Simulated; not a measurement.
**Two runs on SbAs**

The cell was built from the WC type and relaxed in the same program; it needn't be a known or the stable phase. The listed cell was then made from it by scaling, straining or moving an atom.

First run: DFT, PBE, all-electron LAPW, scalar-relativistic.

Command: `dft run input.yaml --threads 1 --pin off --max-ram 2048MiB --backend cpu --events-out ev --progress --plain --runs-dir out` The run took 110 s on 1 thread of Arm Neoverse N1, with other jobs on the host.

```yaml
crystal:
  lattice:
    - [3.9866351384, 0.0, 0.0]
    - [-1.9933175692, 3.4525273055, 0.0]
    - [0.0, 0.0, 3.8738386988]
  atoms:
    - { symbol: Sb, position: [0.0, 0.0, 0.0] }
    - { symbol: As, position: [0.3333333333, 0.6666666667, 0.5] }
kpoints:
  mp_grid: { grid: [13, 13, 12] }
scf:
  occupations: { method: fermi_dirac, width: 0.03 }
hamiltonian:
  xc: pbe
  pseudopotentials: { kind: all_electron, lapw: { basis_error: 0.0005 } }
output:
  forces: true
  stress: true
  eigenvalues: true
```

Result: converged; pressure -3.14 GPa; no gap on the k mesh; 7 SCF iterations.

No spin–orbit coupling, which matters for the heavy atoms here.

The input is then changed:

```diff
@@ -8,9 +8,10 @@
     - { symbol: As, position: [0.3333333333, 0.6666666667, 0.5] }
 kpoints:
-  mp_grid: { grid: [13, 13, 12] }
+  mp_grid: { grid: [9, 9, 8] }
 scf:
   occupations: { method: fermi_dirac, width: 0.03 }
+  convergence: { dr2_threshold: 1.0e-08 }
 hamiltonian:
-  xc: pbe
+  xc: pbesol
   pseudopotentials: { kind: all_electron, lapw: { basis_error: 0.0005 } }
 output:
```

Q: What does the second run give?

A: It converged; pressure -5.82 GPa; no gap on the k mesh; 8 SCF iterations.

The results part of its log:

```
SCF 1 converged in 8 iterations: F = -237772.214378 eV  dr2 = 2.39e-10
SCF converged after 8 iterations
Free energy (F): -237772.214378 eV
Harris-Foulkes:  -237772.214378 eV  (|F-HF|=5.82e-11)
Internal energy: -237772.211039 eV  (E = F + TS)
E sigma→0 (E₀):  -237772.212708 eV
Entropy (-TS):   -0.003339 eV (-1.670 meV/atom)
Fermi energy:    11.131183 eV
--- Per-component energies (eV) ---
  E_band       = -2199.929488
  E_kinetic    = 248616.642815
  E_xc         = -6802.590380
  E_electrostatic = -479586.263473  (all electrons and nuclei)
  E_smearing   = -0.003339  (= −TS)
  E_closure    = 0.000000  (closes the sum)
  E_atoms      = -237762.989091  (free atoms, spherical and without spin; not in F)
  Σ components = -237772.214378   (vs F -237772.214378, Δ=0.00e0)
  Basis errors (estimates in eV, not in F): energy 1.8e-4 per atom: plane waves 1.6e-4 (8.7e-5 summed), levels above the bands 1.1e-108, relativity 5.8e-9, radial functions 1.5e-5, core shells 5.0e-10; eigenvalues (radial functions only) 1.6e-6; not estimated: angular momenta, meshes, grids; target (lapw.basis_error) 5.0e-4; muffin-tin radii As 1.457 Å, Sb 1.552 Å
--- Forces (eV/Å), atoms counted from 1 ---
  atom   1  Sb     0.00000000     0.00000000     0.00000000
  atom   2  As     0.00000000    -0.00000000     0.00000000
  max |Σ_I F_I| component: 0.00e0 eV/Å
--- Stress (GPa, compression-positive) ---
       -5.475188      -0.000000       0.000000
       -0.000000      -5.475188       0.000000
        0.000000       0.000000      -6.522103
  P = ⅓ Tr σ = -5.8242 GPa (-58.242 kbar)
--- Band table (eV; the first three rows and the last of 60) ---
  k-point 0: bands = ["-173.6997", "-133.0305", "-117.2732", "-117.2530", "-117.2530", "-86.0565", "-86.0529", "-86.0529", "-24.5051", "-24.4992", "-24.4992", "-24.4828", "-24.4828", "-17.9592", "-17.9469", "-17.9469", "-17.9409", "-17.9409", "-1.8596", "5.3217", "8.5197", "10.0038", "10.0038", "13.3974", "13.3974", "14.8882", "16.9365", "17.5535"]
  k-point 1: bands = ["-173.6997", "-133.0305", "-117.2732", "-117.2530", "-117.2530", "-86.0565", "-86.0529", "-86.0529", "-24.5048", "-24.4993", "-24.4993", "-24.4828", "-24.4828", "-17.9570", "-17.9468", "-17.9468", "-17.9415", "-17.9415", "-1.7136", "4.6086", "9.0141", "10.1391", "10.1391", "13.3960", "13.3960", "15.4411", "16.3549", "17.7338"]
  k-point 2: bands = ["-173.6997", "-133.0305", "-117.2732", "-117.2530", "-117.2530", "-86.0566", "-86.0529", "-86.0529", "-24.5041", "-24.4995", "-24.4995", "-24.4828", "-24.4828", "-17.9515", "-17.9465", "-17.9465", "-17.9431", "-17.9431", "-1.2806", "3.2388", "9.8943", "10.5279", "10.5279", "13.3056", "13.3056", "14.7893", "17.3682", "18.2111"]
  k-point 59: bands = ["-173.6997", "-133.0305", "-117.2732", "-117.2530", "-117.2530", "-86.0566", "-86.0529", "-86.0529", "-24.5024", "-24.5001", "-24.5000", "-24.4821", "-24.4819", "-17.9506", "-17.9491", "-17.9410", "-17.9397", "-17.9374", "1.3095", "2.9020", "6.3680", "6.4351", "8.8844", "8.9762", "16.2893", "16.7177", "19.7386", "20.8195"]
```
